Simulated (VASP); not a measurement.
# PtS₂: G0W0 on PBE, bands on a path

PtS₂, P-3m1 (no. 164), 3 atoms in the cell. PBE, GW bands on a path; PAW potentials Pt_GW, S_GW (PBE set).

GW scheme: G0W0; Iterations: 1; Orbital cutoff (eV): 300; Response cutoff (eV): 160; Empty bands, in units of the plane waves under the response cutoff: 1; Frequency points: 96.

## Input

INCAR.step1:
```
ALGO = Normal
EDIFF = 1E-8
ENCUT = 300
GGA = PE
ISMEAR = 0
KPAR = 4
LASPH = T
LCHARG = F
LREAL = F
LWAVE = T
NELM = 150
PREC = Accurate
SIGMA = 0.05
```

INCAR.step2, as INCAR.step1 but for:
```
- ALGO = Normal
- NELM = 150
+ ALGO = Exact
+ ISTART = 1
+ LOPTICS = T
+ NBANDS = 264
+ NELM = 1
```

INCAR.step3:
```
ALGO = EVGW0
ENCUT = 300
ENCUTGW = 160
GGA = PE
ISMEAR = 0
ISTART = 1
KPAR = 4
LASPH = T
LCHARG = F
LREAL = F
LWAVE = F
NBANDS = 264
NBANDSGW = 19
NELMGW = 1
NOMEGA = 96
OMEGAMAX = 20
PREC = Accurate
PRECFOCK = Fast
SIGMA = 0.05
```

KPOINTS:
```
k-points
0
Gamma
  4 4 2
```

KPOINTS_OPT:
```
path GMKGALHA,LM,KH
12
line-mode
reciprocal
 0.0000000000  0.0000000000  0.0000000000  G
 0.5000000000  0.0000000000  0.0000000000  M

 0.5000000000  0.0000000000  0.0000000000  M
 0.3333333333  0.3333333333  0.0000000000  K

 0.3333333333  0.3333333333  0.0000000000  K
 0.0000000000  0.0000000000  0.0000000000  G

 0.0000000000  0.0000000000  0.0000000000  G
 0.0000000000  0.0000000000  0.5000000000  A

 0.0000000000  0.0000000000  0.5000000000  A
 0.5000000000  0.0000000000  0.5000000000  L

 0.5000000000  0.0000000000  0.5000000000  L
 0.3333333333  0.3333333333  0.5000000000  H

 0.3333333333  0.3333333333  0.5000000000  H
 0.0000000000  0.0000000000  0.5000000000  A

 0.5000000000  0.0000000000  0.5000000000  L
 0.5000000000  0.0000000000  0.0000000000  M

 0.3333333333  0.3333333333  0.0000000000  K
 0.3333333333  0.3333333333  0.5000000000  H
```

POSCAR:
```
PtS2
1.0
    3.5432000000      0.0000000000      0.0000000000
   -1.7716000000      3.0685012107      0.0000000000
    0.0000000000      0.0000000000      5.0388000000
Pt S
1 2
Direct
    0.0000000000      0.0000000000      0.0000000000
    0.6666666667      0.3333333333      0.7730000000
    0.3333333333      0.6666666667      0.2270000000
```

Commands (each step's output is kept before the next begins):
```
cat potpaw_PBE.64/Pt_GW/POTCAR potpaw_PBE.64/S_GW/POTCAR > POTCAR
cp INCAR.step1 INCAR
mpirun -np 4 vasp_std > vasp.out
rm KPOINTS_OPT
cp INCAR.step2 INCAR
mpirun -np 4 vasp_std > vasp.out
cp INCAR.step3 INCAR
mpirun -np 4 vasp_std > vasp.out
```

## Result

- Quasiparticle gap on the path (eV): 1.47
- Starting gap on the path (eV): 1.04
- Direct quasiparticle gap on the path (eV): 2.05
- Direct starting gap on the path (eV): 1.55
- Correction of the gap between the band edges on the mesh (eV): 0.39
- Shift of the valence top (eV): -0.35
- Shift of the conduction bottom (eV): 0.04

Band edges at the points of the path that lie on the mesh, from the valence top (eV):

| point | highest filled, start | highest filled, quasiparticle | lowest empty, start | lowest empty, quasiparticle |
|---|---|---|---|---|
| G | -0.09 | -0.09 | 2.51 | 2.96 |
| M | -2.29 | -2.48 | 1.82 | 2.21 |
| A | -0.86 | -1.07 | 2.98 | 3.45 |
| L | -1.32 | -1.42 | 2.14 | 2.59 |

The bands on the path are those of PBE moved by quasiparticle shifts. At path points that lie on the mesh the shifts are the computed ones, and between them they are interpolated.

Limits: spin-orbit coupling is left out, which changes the gap somewhat with Pt.

VASP 6.6.1 took 114 s on 4 cores (AMD EPYC 7R13 (Zen 3)), a shared host.
